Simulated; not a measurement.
All numbers below come from an electronic-structure code, DFT PBE, scalar-relativistic, plane waves, PAW. Settings: cutoff 420 eV, Γ-centred meshes spaced at most about 0.3 Å⁻¹, and about 0.25 Å⁻¹ or finer for metals (2π included), Gaussian smearing. No spin polarisation.

Temperature and zero-point effects are left out.

Compare these two cells of MgPbBr₃, each relaxed at this level.

A.

```cif
data_structure
_symmetry_space_group_name_H-M 'P6/mmm'
_symmetry_Int_Tables_number 191
_cell_length_a 6.5100
_cell_length_b 6.5100
_cell_length_c 5.6622
_cell_angle_alpha 90.000
_cell_angle_beta 90.000
_cell_angle_gamma 120.000
_cell_volume 207.82
loop_
_atom_site_label
_atom_site_type_symbol
_atom_site_symmetry_multiplicity
_atom_site_Wyckoff_symbol
_atom_site_fract_x
_atom_site_fract_y
_atom_site_fract_z
_atom_site_occupancy
Mg1 Mg 1 a 0.00000 0.00000 0.00000 1
Pb1 Pb 1 b 0.00000 0.00000 0.50000 1
Br1 Br 3 g 0.50000 0.00000 0.50000 1
```

B.

```cif
data_structure
_symmetry_space_group_name_H-M 'P-62m'
_symmetry_Int_Tables_number 189
_cell_length_a 7.8468
_cell_length_b 7.8468
_cell_length_c 5.7447
_cell_angle_alpha 90.000
_cell_angle_beta 90.000
_cell_angle_gamma 120.000
_cell_volume 306.33
loop_
_atom_site_label
_atom_site_type_symbol
_atom_site_symmetry_multiplicity
_atom_site_Wyckoff_symbol
_atom_site_fract_x
_atom_site_fract_y
_atom_site_fract_z
_atom_site_occupancy
Mg1 Mg 1 a 0.00000 0.00000 0.00000 1
Pb1 Pb 1 b 0.00000 0.00000 0.50000 1
Br1 Br 3 g 0.35122 0.00000 0.50000 1
```

Question: Which form is favoured at zero pressure, and by what margin per atom?

Answer: B is lower, by 113 meV/atom. A has space group P6/mmm (No. 191), 41.6 Å³/atom and no gap on its mesh; B has space group P-62m (No. 189), 61.3 Å³/atom and no gap. Counting Br atoms around Mg and Pb (those within 1.25 times the shortest such distance or 1.15 times the sum of covalent radii; the shortest distance is added where it is long for a bond), A has Mg 12 from 4.3 Å, Pb 6 from 3.3 Å and B has Mg 6 from 4.0 Å, Pb 3. In A, Mg is surrounded by 2 Pb at 2.83 Å; Pb is surrounded by 2 Mg at 2.83 Å and 6 Br at 3.26 Å; around Br lie 2 Pb at 3.26 Å and 4 Br at 3.26 Å. In B, around Mg lie 2 Pb at 2.87 Å; around Pb lie 3 Br at 2.76 Å and 2 Mg at 2.87 Å; Br has 1 Pb at 2.76 Å. Both come from invented guesses. The lowest form computed isn't among them: it has the cubic perovskite type, space group Pm-3m (No. 221), 29.4 Å³/atom and lies 0.63 eV/atom below the best shown.

No dispersion correction is applied, so the spacing and binding between layers, chains or molecules are poorly described (P-62m), and this can change margins and order among such cells. Spin–orbit coupling, which can matter for Pb, is left out. In P6/mmm, P-62m an odd number of electrons in the primitive cell allows no gap without spin; a larger cell or a magnetic state could open one. Cells relaxed within their symmetry can be saddle points. Some candidate types were left out of the draw beforehand, so a known form may be missing.
